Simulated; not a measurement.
## Structures of TaGa₂: which is lowest?

Plane-wave DFT with scalar-relativistic PAW potentials, cutoff 420 eV, Γ-centred meshes chosen by cell and gap, Gaussian smearing with energies taken to zero width. Every cell was relaxed (cell and atoms) in a run of its own, within the symmetry of its start. Functional: PBE.

Relaxed structures (starts from databases or built by putting these elements on another compound's sites):
A. P6/mmm, 3 atoms in the computed cell, a = 4.536 Å, c = 2.749 Å; sites (symmetry × multiplicity) Ta 6/mmm × 1, Ga -6m2 × 2; start: built
B. I4/mmm, 3 atoms in the computed cell, a = 3.191 Å, c = 9.795 Å; sites (symmetry × multiplicity) Ta 4/mmm × 2, Ga 4mm × 4; start: built
C. R32, 6 atoms in the computed cell, a = 5.014 Å, c = 13.886 Å; sites (symmetry × multiplicity) Ta 3. × 6, Ga .2 × 9 + 32 × 3; start: built
D. Fd-3m, 6 atoms in the computed cell, a = 7.247 Å; sites (symmetry × multiplicity) Ta -43m × 8, Ga .-3m × 16; start: built

Question: Rank them by energy. Could pressure change the order?

Answer:
| structure | group | E − E(lowest) (meV/atom) | V (Å³/atom) | gap on mesh (eV) |
| --- | --- | --- | --- | --- |
| C | R32 | 0.0 | 16.80 | 0.00 |
| A | P6/mmm | 202 | 16.33 | 0.00 |
| B | I4/mmm | 231 | 16.62 | 0.00 |
| D | Fd-3m | 241 | 15.86 | 0.00 |

C is lowest, 202 meV/atom under A. D is denser by 0.94 Å³/atom, so pressure favours it: ΔE/ΔV, with ΔE in eV and 1 eV/Å³ = 160.2 GPa, gives about 41 GPa for equal enthalpy if both cells were rigid; at such pressures compression changes ΔV much, so this is a scale only. Other structures may lie lower than all of these, and vibrations aren't counted.

Spin-orbit coupling is left out, which matters for the bands of heavy elements.

Time and hardware: 4 timed runs behind this (PBE cell relaxation; inputs of 3 to 6 atoms) took 18 s to 3 min of wall time each, on one thread of Intel Xeon 6975P-C (Granite Rapids). Launch command: `dft run input.yaml --threads 1 --pin off --max-ram 2560MiB --backend cpu --events-out ev --progress --plain --runs-dir out`. The hosts were shared, and the program was a development build.
